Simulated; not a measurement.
Level of theory: DFT PBE, scalar-relativistic, plane waves, PAW. Settings: cutoff 420 eV, Γ-centred meshes spaced at most about 0.3 Å⁻¹, and about 0.25 Å⁻¹ or finer for metals (2π included), Gaussian smearing. No spin polarisation.

Temperature and zero-point effects are left out.

Compare these two cells of TaAl5, each relaxed at this level.

A.

```yaml
crystal:
  lattice:
    - [5.11550, 0.00000, 0.00000]
    - [-2.55775, 4.43015, 0.00000]
    - [0.00000, 0.00000, 4.45278]
  atoms:
    - { symbol: Ta, position: [0.00000, 0.00000, 0.00000] }
    - { symbol: Al, position: [0.33333, 0.66667, 0.00000] }
    - { symbol: Al, position: [0.66667, 0.33333, 0.00000] }
    - { symbol: Al, position: [0.50000, 0.00000, 0.50000] }
    - { symbol: Al, position: [0.50000, 0.50000, 0.50000] }
    - { symbol: Al, position: [0.00000, 0.50000, 0.50000] }
```

B.

```yaml
crystal:
  lattice:
    - [0.00000, 3.64318, 3.64318]
    - [3.64318, 0.00000, 3.64318]
    - [3.64318, 3.64318, 0.00000]
  atoms:
    - { symbol: Ta, position: [0.00000, 0.00000, 0.00000] }
    - { symbol: Al, position: [0.37492, 0.87525, 0.37492] }
    - { symbol: Al, position: [0.37492, 0.37492, 0.87525] }
    - { symbol: Al, position: [0.37492, 0.37492, 0.37492] }
    - { symbol: Al, position: [0.87525, 0.37492, 0.37492] }
    - { symbol: Al, position: [0.75000, 0.75000, 0.75000] }
```

Task: Which form is favoured at zero pressure, and by what margin per atom?

Result: B is lower, by 0.35 eV/atom. A has the CaCu5 type, space group P6/mmm (No. 191), 16.8 Å³/atom and no gap on its mesh; B has space group F-43m (No. 216), 16.1 Å³/atom and no gap. Counting all near atoms (those within 1.25 times the shortest distance at each site; a plus sign parts nearer from farther groups; a slash parts the counts of unlike sites), A has Ta 6+12, Al 8/6+6 and B has Ta 16, Al 6+6/16. The denser one is the lower, and pressure would at first widen the difference. In A, Ta is surrounded by 6 Al at 2.95 Å and 12 Al at 3.39 Å; Al on a site of symmetry -6m2 is surrounded by 6 Al at 2.67 Å, 3 Al at 2.95 Å and 3 Ta at 2.95 Å; Al on a site of symmetry mmm is surrounded by 8 Al at 2.56–2.67 Å and 4 Ta at 3.39 Å. In B, Ta is surrounded by 16 Al at 3.02–3.16 Å; around Al on a site of symmetry 3m lie 6 Al at 2.57–2.58 Å, 3 Ta at 3.02 Å and 3 Al at 3.02 Å; around Al on a site of symmetry -43m lie 12 Al at 3.02 Å and 4 Ta at 3.16 Å. Both come from invented guesses.

These runs have no spin–orbit coupling, which can matter for Ta. Cells relaxed within their symmetry can be saddle points.
